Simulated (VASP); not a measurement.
Runs of VASP 6.6.1 on PrS2. The structure is cubic, space group Fm-3m (No. 225). The conventional cell has a = 6.471 Å, b = 6.471 Å, c = 6.471 Å, α = 90.00°, β = 90.00°, γ = 90.00°. Pr (site symmetry m-3m) has 8 S at 2.80 Å as nearest neighbours. S (site symmetry -43m) has 4 Pr at 2.80 Å as nearest neighbours. The cell comes from a database or a generator and needn't be the stable form of this composition.

```csv
level,spin,U,fixed moment (μB),gap on the mesh (eV),pressure (GPa),moment (μB)
LDA+U,"collinear, zero start",Pr f U = 4 eV,-,none,0.4,1.41
LDA+U,"collinear, random start",Pr f U = 4 eV,-,none,0.7,1.41
LDA+U,"collinear, random start",Pr f U = 7 eV,-,none,3.3,1.59
LDA+U,"collinear, ferromagnetic start",Pr f U = 7 eV,-,none,0.6,(b)
PBE+U,"collinear, ferromagnetic start",Pr f U = 5 eV,-,none,7.4,1.47
LDA+U,"collinear, ferromagnetic start",Pr f U = 4 eV,-,none,0.7,1.41
LDA+U,"collinear, ferromagnetic start",Pr f U = 7 eV,2,-,(a),2.00
LDA+U,"collinear, ferromagnetic start",Pr f U = 4 eV,1,-,0.4,1.00
```

Alike in all rows: task single point; potentials or basis VASP PAW PBE potentials, release 64 (Pr, S); cell as given; k mesh 5 × 5 × 5; cutoff (eV) 520; smearing gaussian 0.05 eV.

Problem. Fill in the values left out.

Solution. (a) 3.8; (b) 1.19.

Caveats: the magnetic or orbital state may not be the lowest; spin-orbit coupling is left out, which moves the levels of the heavy elements; the PAW data sets were made with another functional, which shifts forces and pressure a little (some runs); the total moment is fixed, so each spin has its own Fermi level (some runs).

A k mesh can miss the band edges, and the runs leave out spin-orbit coupling on Pr.

A gap of «none» marks a metal or a gap under the smearing width.

Wall times with 3 atoms in the input: LDA+U single point (7 runs), 41 to 97 s each; PBE+U single point, 2.8 min. They ran on one MPI rank of Intel Xeon Platinum 8559C (Emerald Rapids). Launch command: `mpirun -np 1 vasp_std > vasp.out`. Each time covers all that its run computed. The hosts were shared with other jobs, which can slow a run.
